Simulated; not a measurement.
# C started at a second open point in rocksalt MgO, 65 atoms, charge +1

All numbers come from an electronic-structure code (PAW, plane waves, no spin–orbit coupling) at the single k point (¼, ¼, ¼) without its symmetry partners. The atoms were relaxed with PBEsol in a fixed cell; other functionals are single points on those atoms unless said otherwise. The valence top and gap of the host come from its small cell on a dense mesh, with the band extrema sought between the mesh points, lined up by the mean potential, PBEsol gap 4.62 eV, HSE06 gap 6.46 eV. The charge correction uses an assumed dielectric constant of 9.8.

Cell: a = 8.429 Å, b = 8.429 Å, c = 8.429 Å, α = 90.00°, β = 90.00°, γ = 90.00°.

Nearest atoms after relaxation, from the placed atom (for vacancies from the middle of the vacant sites): O at 1.22 Å, Mg at 2.02 Å, Mg at 2.03 Å, Mg at 2.27 Å, Mg at 2.40 Å, O at 2.59 Å, Mg at 2.68 Å, Mg at 2.69 Å.

Chemical potentials μ are those of reference phases of the elements at zero temperature by the same functional (the usual solids, diamond for C, grey Sn, and the molecules H2, N2, O2, F2, Cl2, Br2 and S8).

```
functional  E(defect) − E(host) − Σ nμ + q·E_VBM (eV)  monopole (eV)  alignment (eV)  formation energy at E_F = VBM (eV)  moment (μB)             wall time, shared host
    PBEsol                                       5.72           0.25            0.12                                6.09          1.0  21 s on NVIDIA GB300 (relaxation)
```

Task: Estimate the formation energy and moment that HSE06 gives on these atoms.

Result: 5.21 eV at E_F = VBM (4.83 eV before the monopole term 0.25 eV and the alignment 0.13 eV), moment 1.0 μB.

Task: How does the monopole term follow by hand for this cubic cell?

Result: q²·α·e²/(4πε₀)/(2εL) with the Madelung constant α = 2.837 and e²/4πε₀ = 14.40 eV·Å: 1 × 2.837 × 14.40 / (2 × 9.8 × 8.429) = 0.25 eV.

HSE06 one-electron levels near the gap (the ten most localised at most), from the host's valence top, not corrected for the charge's images:

```tsv
level (eV)	spin	filling	atoms sharing it	element of the atom with most weight
-0.08	up	1.00	30.9	spread
-0.07	down	1.00	31.1	spread
-0.06	up	1.00	32.1	spread
-0.05	down	1.00	32.0	spread
1.23	up	1.00	3.5	C
3.78	up	0.00	3.1	C
4.11	down	0.00	3.1	C
4.69	down	0.00	3.1	C
```

All elements are taken at their own reference at once; growth conditions shift these energies, within the limits that competing phases set.

One k point and a cell of this size can leave errors of several tenths of an eV in such numbers.
